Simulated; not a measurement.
**Relaxation: HgBi2S4**

Launch command:

```bash
dft run input.yaml --threads 1 --pin off --max-ram 2560MiB --backend cpu --events-out ev --progress --plain --runs-dir out
```

The input file (plane waves):

```yaml
crystal:
  lattice:
    - [0.0, 6.003409, 0.0]
    - [6.003409, 0.0, 0.0]
    - [3.001705, 3.001705, -5.567504]
  atoms:
    - { symbol: S, position: [0.37, 0.38, 0.74] }
    - { symbol: S, position: [0.62, 0.11, 0.26] }
    - { symbol: S, position: [0.89, 0.88, 0.74] }
    - { symbol: S, position: [0.12, 0.63, 0.26] }
    - { symbol: Hg, position: [0.5, 0.5, 0.0] }
    - { symbol: Bi, position: [0.75, 0.25, 0.5] }
    - { symbol: Bi, position: [0.0, 0.0, 0.0] }
  symmetry: { tolerance: 0.0003 }
kpoints:
  mp_grid: { grid: [4, 4, 4], shift: [0, 0, 0] }
magnetization:
  spin_polarized: false
scf:
  occupations: { method: gaussian, width: 0.0349 }
hamiltonian:
  pseudopotentials: { kind: paw }
  xc: pbe
basis:
  ecutwfc: 420
  xc_grid: 4
  ecutrho_ratio: 12
output:
  forces: true
  stress: true
  eigenvalues: true
relax:
  max_steps: 40
  cell: {}
```

Origin of the cell: a known structure type with other elements, at an estimated volume, so it need not be a known compound.

Output (shortened):

```
SCF iter   1: F=—  HF=-42214.334834 eV  Δρ=3.02e-3  dr2=2.38e-2  defer=3
SCF iter   2: F=—  HF=-42214.333471 eV  Δρ=1.60e-3  dr2=6.49e-3  defer=14
SCF iter   3: F=—  HF=-42214.332915 eV  Δρ=3.00e-4  dr2=3.88e-4  defer=14
SCF iter   4: F=—  HF=-42214.333073 eV  Δρ=1.10e-4  dr2=5.19e-5  defer=14
SCF iter   5: F=—  HF=-42214.333145 eV  Δρ=3.27e-5  dr2=2.95e-6  defer=14
SCF iter   6: F=—  HF=-42214.333148 eV  Δρ=1.30e-5  dr2=4.58e-7  defer=14
SCF iter   7: F=-42214.333149 eV  HF=-42214.333149 eV  Δρ=4.25e-6  dr2=3.81e-8
relax step   1: F+E_penalty+E_count = -42214.333149 eV  Δ(F+E_penalty+E_count) = +0.000e0 eV  max|allowed force component| = 1.950e0 eV/Å  Δτ_max = 0.0000 Å  P = +9.964 GPa  Ω = 200.658 Å³  ( […]
relax step   2: F+E_penalty+E_count = -42215.477670 eV  Δ(F+E_penalty+E_count) = -1.145e0 eV  max|allowed force component| = 3.456e-1 eV/Å  Δτ_max = 0.1936 Å  P = -1.277 GPa  Ω = 227.666 Å³ […]
relax step   3: F+E_penalty+E_count = -42215.542182 eV  Δ(F+E_penalty+E_count) = -6.451e-2 eV  max|allowed force component| = 5.933e-2 eV/Å  Δτ_max = 0.0541 Å  P = -0.276 GPa  Ω = 227.540 Å³ […]
relax step   4: F+E_penalty+E_count = -42215.562084 eV  Δ(F+E_penalty+E_count) = -1.990e-2 eV  max|allowed force component| = 4.840e-2 eV/Å  Δτ_max = 0.0087 Å  P = +0.167 GPa  Ω = 226.226 Å³ […]
relax step   5: F+E_penalty+E_count = -42215.574129 eV  Δ(F+E_penalty+E_count) = -1.204e-2 eV  max|allowed force component| = 5.926e-2 eV/Å  Δτ_max = 0.0147 Å  P = +0.242 GPa  Ω = 226.522 Å³ […]
relax step   6: F+E_penalty+E_count = -42215.576137 eV  Δ(F+E_penalty+E_count) = -2.008e-3 eV  max|allowed force component| = 4.324e-3 eV/Å  Δτ_max = 0.0184 Å  P = -0.009 GPa  Ω = 226.148 Å³ […]
relax step   7: F+E_penalty+E_count = -42215.583606 eV  Δ(F+E_penalty+E_count) = -7.468e-3 eV  max|allowed force component| = 4.539e-3 eV/Å  Δτ_max = 0.0000 Å  P = +0.040 GPa  Ω = 226.148 Å³  stress off target by 1.31e-1 GPa […]
relax step   8: F+E_penalty+E_count = -42215.584560 eV  Δ(F+E_penalty+E_count) = -9.542e-4 eV  max|allowed force component| = 8.744e-4 eV/Å  Δτ_max = 0.0056 Å  P = +0.018 GPa  Ω = 226.579 Å³ […]
relax step   9: F+E_penalty+E_count = -42215.584739 eV  Δ(F+E_penalty+E_count) = -1.793e-4 eV  max|allowed force component| = 1.719e-4 eV/Å  Δτ_max = 0.0029 Å  P = -0.000 GPa  Ω = 226.800 Å³ […]
relax step  10: F+E_penalty+E_count = -42215.584810 eV  Δ(F+E_penalty+E_count) = -7.079e-5 eV  max|allowed force component| = 1.787e-4 eV/Å  Δτ_max = 0.0000 Å  P = -0.000 GPa  Ω = 226.800 Å³  stress off target by 2.71e-3 GPa […]
SCF 10 converged in 5 iterations: F = -42215.584810 eV  dr2 = 2.56e-11
basis re-selected at this cell: Δ(F+E_penalty+E_count) = -7.079e-5 eV, ΔP = -0.000 GPa vs the last step (what re-selecting the basis moved, of the pressure what is left beyond the Pulay corre […]
SCF converged after 5 iterations
Free energy (F): -42215.584810 eV
Harris-Foulkes:  -42215.584810 eV  (|F-HF|=8.00e-11)
Internal energy: -42215.584810 eV  (E = F + TS)
E sigma→0 (E₀):  -42215.584810 eV
Fermi energy:    5.692264 eV
--- Per-component energies (eV) ---
  E_band       = -934.421701
  E_kinetic    = 1624.688967
  E_local      = -8431.587401  (includes V_loc(G=0)·N_el)
  E_nonlocal   = 1311.111402
  E_hartree    = 3243.608166
  E_xc         = -908.766214
  E_vxc        = -895.968146  (∫ρ·V_xc dr)
  E_paw        = -33669.353179  (= ΣΔE_a)
  E_vpaw       = -1029.882985  (= ΣTr[D̂ρ^β])
  E_aug_tail   = 0.000022  (compensation charges beyond the density's cutoff)
  E_ewald      = -5385.286573
  E_smearing   = -0.000000  (= −TS)
  Σ components = -42215.584810   (vs F -42215.584810, Δ=0.00e0)
--- Forces (eV/Å), atoms counted from 1 ---
  atom   1  S     -0.000104     0.000179    -0.000069
  atom   2  S      0.000179     0.000104     0.000069
  atom   3  S      0.000104    -0.000179    -0.000069
  atom   4  S     -0.000179    -0.000104     0.000069
  atom   5  Hg    -0.000000     0.000000     0.000000
  atom   6  Bi    -0.000000     0.000000    -0.000000
  atom   7  Bi    -0.000000     0.000000    -0.000000
  max |Σ_I F_I| component: 6.68e-17 eV/Å
--- Stress (GPa, compression-positive) ---
        0.000827      -0.000000       0.000000
        0.000000       0.000827       0.000000
        0.000000       0.000000      -0.002715
  P = ⅓ Tr σ = -0.0004 GPa (-0.004 kbar)
--- Relaxed structure (8 steps of the walk, 8 accepted, 2 SCFs on fresh bases) ---
  F+E_penalty+E_count = -42215.584810 eV   max|allowed force component| = 1.787e-4 eV/Å   (the final SCF, on the basis selected at the relaxed cell)
  cell:  # Å, volume = 226.8003 Å³
    - [-6.021e-15, 5.975291, 2.683e-7]
    - [5.975291, -6.021e-15, 2.683e-7]
    - [2.987646, 2.987646, -6.352220]
  atoms:
    - { symbol: S, position: [0.371518, 0.401462, 0.744981] }
    - { symbol: S, position: [0.598538, 0.116498, 0.255019] }
    - { symbol: S, position: [0.883502, 0.853557, 0.744981] }
    - { symbol: S, position: [0.146443, 0.628482, 0.255019] }
    - { symbol: Hg, position: [0.500000, 0.500000, -1.558e-19] }
    - { symbol: Bi, position: [0.75, 0.25, 0.500000] }
    - { symbol: Bi, position: [0.0, -5.433e-19, -1.557e-19] }
```

Caveats: no dispersion correction, so spacings can come out too large where layers or molecules are weakly bound; no spin-orbit coupling, though heavy elements are present; the relaxation held the start's symmetry, so the end may be a saddle point.

It ran for 240 s of wall time on 1 CPU thread(s) of a shared host, from the program's own first density.
